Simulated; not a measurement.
Input

```yaml
crystal:
  lattice:
    - [0.0, 2.5803693435, 2.5803693435]
    - [2.5803693435, 0.0, 2.5803693435]
    - [2.5803693435, 2.5803693435, 0.0]
  atoms:
    - { symbol: Ni, position: [0.125, 0.125, 0.125] }
    - { symbol: Ni, position: [0.875, 0.875, 0.875] }
hamiltonian:
  xc: rpbe
  pseudopotentials:
    kind: paw
    paw:
      Ni: "pseudopotentials/Ni.paw"
basis:
  ecutwfc: 420
  fft_grid_basis: typed
kpoints:
  mp_grid: { grid: [12, 12, 12], shift: [0, 0, 0] }
magnetization:
  spin_polarized: false
scf:
  occupations: { method: fermi_dirac, width: 0.1 }
  lower_state_search: "off"
output:
  stress: true
  write_density: true
  write_potential: true
  elf: true
  volumetric_format: npy
```

Terminal output

```
Engine: dft, aarch64-unknown-linux-gnu
Pseudopotentials: kind: paw
Pseudopotential: Ni, paw, valence charge 18, recommended cutoff 420 eV (normal) 
Functional definition: RPBE
  parameter kappa = 0.804
  parameter beta = 0.06672455060314922
  exchange = rpbe_x(kappa = kappa, mu = beta*pi^2/3)
  correlation = pbe_c(beta = beta)
Crystal: 2 atoms, lattice volume = 34.362 Å³
Basis set: ecut = 420 eV, 645 PW (Γ)
Bands: 22, of which v1, the nominal top of the filled ones, is band 18 counted from 1 (17 counted from 0)
Symmetry: 48 space group operations
Space group: Fd-3m (ITA 227), of the structure as read, at distance tolerance 3.3e-5 Å
k-points: 72 of 1728
Non-local potential: Ni, projectors of the file, l = 0: 3, l = 1: 2, l = 2: 3, l = 3: 1
PAW form: soft (Blöchl's): semilocal exchange-correlation on the pseudo side does not see the compensation charge
PAW frozen core: Ni, regenerated for the run's functional, and the local potential with it (the file was generated under x = pbe(κ = 0.804, μ = 0.2195149727645171), c = pbe(β = 0.06672455060314922))
PAW one-centre angular grid: Ni, 590 points (default); XC on 64 Gauss nodes
Initial density: superposition of atomic densities (neutral atoms: chi_scale 0, normalization atom), corrected by the library's trained network
Initial wavefunctions: pseudopotential atomic-orbital guess
Functional: x = rpbe, c = pbe(β = 0.06672455060314922)
SCF iter   1: F=—  HF=-11687.117619 eV  |F-HF|=—  |Δ(HF+E_count)|=         —  Δρ=1.76e-2  dr2=5.97e-2  ethr=1.77e-3  ⟨swp⟩=5.5  Hψ=5988  notcnv=0
SCF iter   2: F=—  HF=-11687.142248 eV  |F-HF|=—  |Δ(HF+E_count)|=   2.46e-2  Δρ=3.26e-2  dr2=1.95e-1  ethr=1.66e-4  ⟨swp⟩=2.1  Hψ=3539  notcnv=0
SCF iter   3: F=—  HF=-11687.110867 eV  |F-HF|=—  |Δ(HF+E_count)|=   3.14e-2  Δρ=5.38e-3  dr2=5.79e-3  ethr=1.66e-4  ⟨swp⟩=2.0  Hψ=2869  notcnv=0
SCF iter   4: F=—  HF=-11687.109841 eV  |F-HF|=—  |Δ(HF+E_count)|=   1.03e-3  Δρ=6.84e-4  dr2=1.08e-4  ethr=1.61e-5  ⟨swp⟩=2.3  Hψ=2962  notcnv=0
SCF iter   5: F=—  HF=-11687.109830 eV  |F-HF|=—  |Δ(HF+E_count)|=   1.09e-5  Δρ=1.86e-5  dr2=5.45e-8  ethr=3.00e-7  ⟨swp⟩=2.3  Hψ=2543  notcnv=0
SCF iter   6: F=—  HF=-11687.109825 eV  |F-HF|=—  |Δ(HF+E_count)|=   4.98e-6  Δρ=2.72e-5  dr2=1.27e-7  ethr=1.51e-10  ⟨swp⟩=9.2  Hψ=12623  notcnv=0
SCF iter   7: F=-11687.109825 eV  HF=-11687.109825 eV  |F-HF|=4.74e-9  |Δ(HF+E_count)|=   2.51e-8  Δρ=4.91e-6  dr2=3.80e-9  ethr=1.51e-10  ⟨swp⟩=5.7  Hψ=9806  notcnv=0
SCF 1 converged in 7 iterations: F = -11687.109825 eV  dr2 = 3.80e-9
SCF converged after 7 iterations
Free energy (F): -11687.109825 eV
Harris-Foulkes:  -11687.109825 eV  (|F-HF|=4.74e-9)
Internal energy: -11686.891307 eV  (E = F + TS)
E sigma→0 (E₀):  -11687.000566 eV
Entropy (-TS):   -0.218518 eV (-109.259 meV/atom)
Fermi energy:    9.884412 eV
--- Per-component energies (eV) ---
  E_band       = -854.128567
  E_kinetic    = 562.315520
  E_local      = -9012.295431  (includes V_loc(G=0)·N_el)
  E_nonlocal   = 1279.530204
  E_hartree    = 3796.186781
  E_xc         = -165.571679
  E_vxc        = -212.750153  (∫ρ·V_xc dr)
  E_paw        = -3277.118495  (= ΣΔE_a)
  E_vpaw       = -1063.310179  (= ΣTr[D̂ρ^β])
  E_aug_tail   = 0.001046  (compensation charges beyond the density's cutoff)
  E_ewald      = -4869.850563
  E_core_change = -0.088691  (= ΣΔE_core)
  E_smearing   = -0.218518  (= −TS)
  E_closure    = -0.000000  (closes the sum)
  Σ components = -11687.109825   (vs F -11687.109825, Δ=0.00e0)
--- Stress (GPa, compression-positive) ---
       -0.024927       0.000000      -0.000000
        0.000000      -0.024927       0.000000
        0.000000      -0.000000      -0.024927
  P = ⅓ Tr σ = -0.0249 GPa (-0.249 kbar)
--- Band table (eV; the first three rows and the last of 72) ---
  k-point 0: bands = ["-93.2406", "-93.1544", "-53.6217", "-53.6217", "-53.6217", "-53.4360", "-53.4360", "-53.4360", "3.6524", "7.4323", "7.4323", "7.4634", "7.4634", "7.4634", "8.8706", "8.8706", "8.8706", "9.7941", "9.7941", "21.4287", "21.4287", "21.4287"]
  k-point 1: bands = ["-93.2395", "-93.1555", "-53.6230", "-53.6230", "-53.6211", "-53.4368", "-53.4347", "-53.4347", "3.7730", "7.3449", "7.3449", "7.4677", "7.5747", "7.5747", "8.8311", "8.8651", "8.8651", "9.7944", "9.7944", "19.4243", "20.7313", "20.7313"]
  k-point 2: bands = ["-93.2364", "-93.1587", "-53.6264", "-53.6264", "-53.6193", "-53.4390", "-53.4314", "-53.4314", "4.1284", "7.2858", "7.2858", "7.4846", "7.6900", "7.6900", "8.7213", "8.8644", "8.8644", "9.7916", "9.7916", "17.0826", "19.9308", "19.9308"]
  k-point 71: bands = ["-93.1975", "-93.1975", "-53.6572", "-53.6572", "-53.5297", "-53.5297", "-53.4016", "-53.4016", "6.9802", "6.9802", "7.5991", "7.5991", "8.1489", "8.1489", "8.4469", "8.4469", "9.9461", "9.9461", "11.5997", "11.5997", "12.7177", "12.7177"]
```

Cost: the RPBE equation of state behind this (2 atoms in its input) took 3.6 s of wall time on 2 threads of Arm Neoverse N1. The host was shared, so the time is rough. The program was a development build.
